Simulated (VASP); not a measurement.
Here is a VASP 6.6.1 calculation.

The input INCAR:

```
SYSTEM = CsCl
PREC = Accurate
ENCUT = 520
EDIFF = 1E-7
ISMEAR = 0
SIGMA = 0.01
LREAL = .FALSE.
LASPH = .TRUE.
NELM = 100
ALGO = Normal
ISIF = 2
LWAVE = .FALSE.
LCHARG = .FALSE.
GGA = PE
NBANDS = 15
```

KPOINTS

```
regular mesh
0
G
  1 1 1
  0 0 0
```

POSCAR

```
CsCl
1.0
    9.0000000000      0.0000000000      0.0000000000
    0.0000000000      9.0000000000      0.0000000000
    0.0000000000      0.0000000000     12.0000000000
Cl Cs
1 1
Direct
    0.5014444400      0.5023333300      0.3817386700
    0.5014444400      0.5023333300      0.6239280000
```

Potentials or basis: VASP PAW PBE potentials, release 64 (Cl, Cs_sv).

Run with:

```bash
$ cat potpaw_PBE.64/Cl/POTCAR potpaw_PBE.64/Cs_sv/POTCAR > POTCAR
$ mpirun -np 1 vasp_gam > vasp.out
```

Task: Predict the gap between the frontier levels.

Result: 3.19 eV.

Task: Estimate the largest force.

Result: 0.053 eV/Å.

Forces in eV/Å, atoms in the order of the input:
```
Cl   0.000  0.000 -0.053
Cs   0.000  0.000  0.053
```

Caveat: spin-orbit coupling is left out, which moves the levels of the heavy elements. Expect the measured gap to be larger: semilocal functionals such as PBE lack the derivative discontinuity.

Time and hardware: the PBE single point behind this (2 atoms in its input) took 1.7 min (wall time) on one MPI rank of Intel Xeon Platinum 8488C (Sapphire Rapids). The host was shared with other jobs.
